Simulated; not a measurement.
input.yaml

```yaml
crystal:
  lattice:
    - [0.0, 1.5351591375, 1.5351591375]
    - [1.5351591375, 0.0, 1.5351591375]
    - [1.5351591375, 1.5351591375, 0.0]
  atoms:
    - { symbol: C, position: [0.0, 0.0, 0.0] }
hamiltonian:
  xc: blyp
  pseudopotentials:
    kind: paw
    paw:
      C: "pseudopotentials/C.paw"
basis:
  ecutwfc: 420
  fft_grid_basis: typed
kpoints:
  mp_grid: { grid: [19, 19, 19], shift: [0, 0, 0] }
magnetization:
  spin_polarized: false
scf:
  occupations: { method: fermi_dirac, width: 0.1 }
  lower_state_search: "off"
output:
  stress: true
  write_density: true
  write_potential: true
  elf: true
  volumetric_format: npy
```

Terminal output

```
Engine: dft, aarch64-unknown-linux-gnu
Pseudopotentials: kind: paw
Pseudopotential: C, paw, valence charge 4, recommended cutoff 420 eV (normal) 
Functional definition: BLYP
  parameter beta = 0.0042
  parameter a = 0.04918
  parameter b = 0.132
  parameter c = 0.2533
  parameter d = 0.349
  exchange = b88_x(beta = beta)
  correlation = lyp_c(a = a, b = b, c = c, d = d)
Crystal: 1 atoms, lattice volume = 7.236 Å³
Basis set: ecut = 420 eV, 137 PW (Γ), exchange–correlation on 30×30×30 points (8 copies of the dense FFT grid, shifted against one another)
Bands: 6, of which v1, the nominal top of the filled ones, is band 2 counted from 1 (1 counted from 0)
Symmetry: 48 space group operations
Space group: Fm-3m (ITA 225), of the structure as read, at distance tolerance 1.9e-5 Å
k-points: 220 of 6859
Non-local potential: C, projectors of the file, l = 0: 2, l = 1: 2, l = 2: 1
PAW form: soft (Blöchl's): semilocal exchange-correlation on the pseudo side does not see the compensation charge
PAW frozen core: C, regenerated for the run's functional, and the local potential with it (the file was generated under x = pbe(κ = 0.804, μ = 0.2195149727645171), c = pbe(β = 0.06672455060314922))
PAW one-centre angular grid: C, 110 points (default); XC on 64 Gauss nodes
Initial density: superposition of atomic densities (neutral atoms: chi_scale 0, normalization atom), corrected by the library's trained network
Initial wavefunctions: pseudopotential atomic-orbital guess
Functional: x = b88, c = lyp
SCF iter   1: F=—  HF=-246.993438 eV  |F-HF|=—  |Δ(HF+E_count)|=         —  Δρ=2.03e-2  dr2=1.95e-2  ethr=1.77e-3  ⟨swp⟩=4.9  Hψ=10177  notcnv=0
SCF iter   2: F=—  HF=-246.986567 eV  |F-HF|=—  |Δ(HF+E_count)|=   6.87e-3  Δρ=6.46e-3  dr2=2.01e-3  ethr=4.86e-4  ⟨swp⟩=1.9  Hψ=3506  notcnv=0  defer=2
SCF iter   3: F=—  HF=-246.985847 eV  |F-HF|=—  |Δ(HF+E_count)|=   7.20e-4  Δρ=5.46e-4  dr2=1.15e-5  ethr=5.02e-5  ⟨swp⟩=2.0  Hψ=1714  notcnv=0  defer=2
SCF iter   4: F=—  HF=-246.985850 eV  |F-HF|=—  |Δ(HF+E_count)|=   3.18e-6  Δρ=1.83e-4  dr2=1.51e-6  ethr=2.87e-7  ⟨swp⟩=2.2  Hψ=1710  notcnv=0  defer=2
iter 5 did not close the SCF: its close was put off for the readings that it lacked (scf_convergence_deferred on its scf_iter line)
SCF iter   5: F=-246.985850 eV  HF=-246.985850 eV  |F-HF|=2.45e-8  |Δ(HF+E_count)|=   6.38e-7  Δρ=3.15e-5  dr2=4.47e-8  ethr=3.77e-8  ⟨swp⟩=2.0  Hψ=1706  notcnv=0  defer=2
SCF iter   6: F=-246.985850 eV  HF=-246.985850 eV  |F-HF|=9.44e-11  |Δ(HF+E_count)|=   1.87e-8  Δρ=1.98e-6  dr2=1.75e-10  ethr=1.12e-9  ⟨swp⟩=4.5  Hψ=5675  notcnv=0
SCF 1 converged in 6 iterations: F = -246.985850 eV  dr2 = 1.75e-10
SCF converged after 6 iterations
Free energy (F): -246.985850 eV
Harris-Foulkes:  -246.985850 eV  (|F-HF|=9.44e-11)
Internal energy: -246.975356 eV  (E = F + TS)
E sigma→0 (E₀):  -246.980603 eV
Entropy (-TS):   -0.010494 eV (-10.494 meV/atom)
Fermi energy:    10.899365 eV
--- Per-component energies (eV) ---
  E_band       = 15.165118
  E_kinetic    = 78.647901
  E_local      = -45.282291  (includes V_loc(G=0)·N_el)
  E_nonlocal   = 29.964454
  E_hartree    = 6.041514
  E_xc         = -45.344114
  E_vxc        = -55.832206  (∫ρ·V_xc dr)
  E_paw        = -98.982209  (= ΣΔE_a)
  E_vpaw       = -4.415824  (= ΣTr[D̂ρ^β])
  E_aug_tail   = 0.000001  (compensation charges beyond the density's cutoff)
  E_ewald      = -172.022266
  E_core_change = 0.001654  (= ΣΔE_core)
  E_smearing   = -0.010494  (= −TS)
  E_closure    = 0.000000  (closes the sum)
  Σ components = -246.985850   (vs F -246.985850, Δ=0.00e0)
--- Stress (GPa, compression-positive) ---
       18.723196      -0.000000       0.000000
        0.000000      18.723196       0.000000
        0.000000      -0.000000      18.723196
  P = ⅓ Tr σ = 18.7232 GPa (187.232 kbar)
--- Band table (eV; the first three rows and the last of 220) ---
  k-point 0: bands = ["-7.7659", "18.6634", "18.6634", "18.6634", "41.2873", "41.2873"]
  k-point 1: bands = ["-7.6556", "18.3359", "18.6061", "18.6061", "40.2279", "41.4527"]
  k-point 2: bands = ["-7.3251", "17.3855", "18.4439", "18.4439", "38.6092", "41.8665"]
  k-point 219: bands = ["6.0980", "7.1482", "7.8293", "10.7702", "30.8990", "38.0602"]
```

Cost: the BLYP equation of state behind this needed 0.65 s of wall time on 2 threads of Arm Neoverse V2. The host was shared, so the time is rough. The program was a development build.
